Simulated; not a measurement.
input.yaml

```yaml
crystal:
  lattice:
    - [-2.9743917427, 3.3833619228, 1.3391673577]
    - [3.3833619228, -2.9743917427, 1.3391673577]
    - [1.9382920456, 1.9382920456, -0.5901377239]
  atoms:
    - { symbol: Au, position: [0.007314919, 0.992685081, 0.0] }
    - { symbol: Au, position: [0.742685081, 0.257314919, 0.5] }
hamiltonian:
  xc: lda
  pseudopotentials:
    kind: paw_fr
    paw:
      Au: "pseudopotentials/Au.paw"
basis:
  ecutwfc: 420
  fft_grid_basis: typed
kpoints:
  mp_grid: { grid: [12, 12, 11], shift: [0, 0, 0] }
magnetization:
  noncollinear: true
  spin_orbit: true
scf:
  occupations: { method: fermi_dirac, width: 0.1 }
output:
  write_density: true
  write_potential: true
  elf: true
  volumetric_format: npy
```

Terminal output

```
Warning: the record states the generating functional pbe (its physics header spells it `PBE`), which answers neither for hamiltonian.xc's functional nor for the lda family's — results may be inconsistent (PPs are generated against a specific XC)
Engine: dft, aarch64-unknown-linux-gnu
Pseudopotentials: kind: paw_fr
Pseudopotential: Au, paw_fr, valence charge 19, recommended cutoff 420 eV (normal) 
Functional definition: SPW92
  exchange = slater_x
  correlation = pw_c
non-collinear run that drives no moment, with spin-orbit: no starting moment large enough to seed its density (crystal.atoms[].spin), no starting occupations that ask for one, no magnetisation constraint and no magnetic field, so the semilocal B_xc is pinned to zero
Crystal: 2 atoms, lattice volume = 34.540 Å³
Basis set: ecut = 420 eV, 687 PW (Γ)
Bands: 46, of which v1, the nominal top of the filled ones, is band 38 counted from 1 (37 counted from 0)
Symmetry: 4 space group operations + 4 with time reversal
Magnetic group: BNS 15.86 (UNI 93), of the structure as read, at distance tolerance 3.3e-5 Å
k-points: 433 of 1584
Projection manifold: j_resolved (fully-relativistic pseudo-atomic orbitals)
Non-local potential: Au, projectors of the file, l = 0: 3, l = 1: 4, l = 2: 4, l = 3: 2
PAW form: soft (Blöchl's): semilocal exchange-correlation on the pseudo side does not see the compensation charge
PAW frozen core: Au, regenerated for the run's functional, and the local potential with it (the file was generated under x = pbe(κ = 0.804, μ = 0.2195149727645171), c = pbe(β = 0.06672455060314922))
PAW one-centre angular grid: Au, 590 points (default); XC on 64 Gauss nodes
Initial density: superposition of atomic densities (chi_scale 0.1, normalization cell)
Initial wavefunctions: pseudopotential atomic-orbital guess
Functional: x = slater, c = lda
SCF iter   1: F=—  HF=-25802.634693 eV  |F-HF|=—  |Δ(HF+E_count)|=         —  Δρ=8.08e-2  dr2=2.37e0  dr2_m=0.00e0 (ungated)  ethr=3.10e-3  |M|=0.00e0 ∫|m|=0.00e0 μB  |m|>n=0.0e0 m-floor=0.0e0 τ_xc=0.0e0  β_m=0.30  ⟨swp⟩=7.4  Hψ=44885  notcnv=0  defer=162
spin=Noncollinear: Kerker preconditioning applied to the charge; magnetization (m_x, m_y, m_z) channels mix plain (no charge-response kernel on spin).
SCF iter   2: F=—  HF=-25802.192015 eV  |F-HF|=—  |Δ(HF+E_count)|=   4.43e-1  Δρ=5.41e-2  dr2=1.07e0  dr2_m=0.00e0 (ungated)  ethr=3.10e-3  |M|=0.00e0 ∫|m|=0.00e0 μB  |m|>n=0.0e0 m-floor=0.0e0 τ_xc=0.0e0  β_m=0.58  ⟨swp⟩=2.0  Hψ=12848  notcnv=0  defer=898
SCF iter   3: F=—  HF=-25801.845409 eV  |F-HF|=—  |Δ(HF+E_count)|=   3.47e-1  Δρ=9.95e-3  dr2=1.63e-2  dr2_m=0.00e0 (ungated)  ethr=2.81e-3  |M|=0.00e0 ∫|m|=0.00e0 μB  |m|>n=0.0e0 m-floor=0.0e0 τ_xc=0.0e0  β_m=0.79  ⟨swp⟩=2.0  Hψ=15439  notcnv=0  defer=898
SCF iter   4: F=—  HF=-25801.847834 eV  |F-HF|=—  |Δ(HF+E_count)|=   2.43e-3  Δρ=2.99e-3  dr2=4.02e-3  dr2_m=0.00e0 (ungated)  ethr=4.29e-5  |M|=0.00e0 ∫|m|=0.00e0 μB  |m|>n=0.0e0 m-floor=0.0e0 τ_xc=0.0e0  β_m=0.90  ⟨swp⟩=2.0  Hψ=20292  notcnv=0  defer=906
SCF iter   5: F=—  HF=-25801.846651 eV  |F-HF|=—  |Δ(HF+E_count)|=   1.18e-3  Δρ=5.76e-4  dr2=1.17e-4  dr2_m=0.00e0 (ungated)  ethr=1.06e-5  |M|=0.00e0 ∫|m|=0.00e0 μB  |m|>n=0.0e0 m-floor=0.0e0 τ_xc=0.0e0  β_m=0.95  ⟨swp⟩=2.0  Hψ=14109  notcnv=0  defer=906
SCF iter   6: F=—  HF=-25801.846637 eV  |F-HF|=—  |Δ(HF+E_count)|=   1.37e-5  Δρ=1.55e-4  dr2=1.25e-5  dr2_m=0.00e0 (ungated)  ethr=3.08e-7  |M|=0.00e0 ∫|m|=0.00e0 μB  |m|>n=0.0e0 m-floor=0.0e0 τ_xc=0.0e0  β_m=0.97  ⟨swp⟩=2.7  Hψ=17331  notcnv=0  defer=906
SCF iter   7: F=—  HF=-25801.846634 eV  |F-HF|=—  |Δ(HF+E_count)|=   2.49e-6  Δρ=3.43e-5  dr2=5.47e-7  dr2_m=0.00e0 (ungated)  ethr=3.29e-8  |M|=0.00e0 ∫|m|=0.00e0 μB  |m|>n=0.0e0 m-floor=0.0e0 τ_xc=0.0e0  β_m=0.99  ⟨swp⟩=2.0  Hψ=13997  notcnv=0  defer=906
SCF iter   8: F=-25801.846634 eV  HF=-25801.846634 eV  |F-HF|=7.03e-9  |Δ(HF+E_count)|=   1.41e-7  Δρ=4.86e-6  dr2=1.27e-8  dr2_m=0.00e0 (ungated)  ethr=2.63e-10  |M|=0.00e0 ∫|m|=0.00e0 μB  |m|>n=0.0e0 m-floor=0.0e0 τ_xc=0.0e0  ⟨swp⟩=8.5  Hψ=32247  notcnv=0
SCF 1 converged in 8 iterations: F = -25801.846634 eV  dr2 = 1.27e-8
SCF converged after 8 iterations
Magnetization: |M| = 0.0000 μB,  M = (+0.0000, +0.0000, +0.0000) μB
Absolute magnetization: 0.0000 μB (∫|m|)
  site 0: m = (+0.0000, +0.0000, +0.0000) μB, |m| = 0.0000 μB  (R = 1.13 Å)
  site 1: m = (+0.0000, +0.0000, +0.0000) μB, |m| = 0.0000 μB  (R = 1.13 Å)
Free energy (F): -25801.846634 eV
Harris-Foulkes:  -25801.846634 eV  (|F-HF|=7.03e-9)
Internal energy: -25801.827031 eV  (E = F + TS)
E sigma→0 (E₀):  -25801.836833 eV
Entropy (-TS):   -0.019603 eV (-9.802 meV/atom)
Fermi energy:    19.830591 eV
--- Per-component energies (eV) ---
  E_band       = -457.693936
  E_kinetic    = 1210.648241
  E_local      = -3527.563132  (includes V_loc(G=0)·N_el)
  E_nonlocal   = 135.294300
  E_hartree    = 1498.664348
  E_xc         = -454.609206
  E_vxc        = -551.575772  (∫ρ·V_xc dr)
  E_paw        = -18899.548805  (= ΣΔE_a)
  E_vpaw       = -721.830481  (= ΣTr[D̂ρ^β])
  E_aug_tail   = 0.002408  (compensation charges beyond the density's cutoff)
  E_ewald      = -5765.778531
  E_core_change = 1.063346  (= ΣΔE_core)
  E_smearing   = -0.019603  (= −TS)
  E_closure    = 0.000000  (closes the sum)
  Σ components = -25801.846634   (vs F -25801.846634, Δ=0.00e0)
--- Band table (eV; the first three rows and the last of 433) ---
  k-point 0: bands = ["-85.5626", "-85.5626", "-85.5466", "-85.5466", "-49.3456", "-49.3456", "-49.2905", "-49.2905", "-32.7273", "-32.7273", "-32.5332", "-32.5332", "-32.4788", "-32.4788", "-32.4663", "-32.4663", "10.0562", "10.0562", "12.5736", "12.5736", "13.1924", "13.1924", "13.7316", "13.7316", "14.5993", "14.5993", "16.0730", "16.0730", "16.6718", "16.6718", "16.9669", "16.9669", "17.7058", "17.7058", "17.7851", "17.7851", "18.7213", "18.7213", "19.5286", "19.5286", "23.8272", "23.8272", "30.8428", "30.8428", "35.1275", "35.1275"]
  k-point 1: bands = ["-85.5617", "-85.5617", "-85.5464", "-85.5464", "-49.3462", "-49.3462", "-49.2933", "-49.2933", "-32.7257", "-32.7257", "-32.5381", "-32.5381", "-32.4928", "-32.4928", "-32.4685", "-32.4685", "10.2620", "10.2620", "12.7642", "12.7642", "13.2263", "13.2263", "13.7797", "13.7797", "14.5772", "14.5772", "16.1202", "16.1202", "16.5723", "16.5723", "16.8799", "16.8799", "17.4088", "17.4088", "17.8031", "17.8031", "18.1659", "18.1659", "20.5962", "20.5962", "23.7509", "23.7509", "29.8951", "29.8951", "35.1256", "35.1256"]
  k-point 2: bands = ["-85.5594", "-85.5594", "-85.5460", "-85.5460", "-49.3475", "-49.3475", "-49.3011", "-49.3011", "-32.7226", "-32.7226", "-32.5487", "-32.5487", "-32.5314", "-32.5314", "-32.4749", "-32.4749", "10.8455", "10.8455", "13.1522", "13.1522", "13.4361", "13.4361", "13.8920", "13.8920", "14.5083", "14.5083", "16.0957", "16.0957", "16.3356", "16.3356", "16.7070", "16.7070", "16.8578", "16.8578", "17.8317", "17.8317", "17.9707", "17.9707", "22.1808", "22.1808", "23.5425", "23.5425", "27.9690", "27.9690", "34.2263", "34.2263"]
  k-point 432: bands = ["-85.5484", "-85.5484", "-85.5484", "-85.5484", "-49.3393", "-49.3393", "-49.3388", "-49.3388", "-32.7209", "-32.7209", "-32.7188", "-32.7188", "-32.5040", "-32.5040", "-32.4990", "-32.4990", "12.4631", "12.4631", "12.5223", "12.5223", "13.8066", "13.8066", "13.9949", "13.9949", "16.2593", "16.2593", "16.3192", "16.3192", "17.0353", "17.0353", "17.2712", "17.2712", "18.0295", "18.0295", "18.2320", "18.2320", "18.6567", "18.6567", "19.0085", "19.0085", "23.1850", "23.1850", "23.4113", "23.4113", "33.0617", "33.0617"]
```

Cost: the run behind this (2 atoms in its input) took 68 s (wall time) on 2 threads (processor not recorded). The program was a development build.
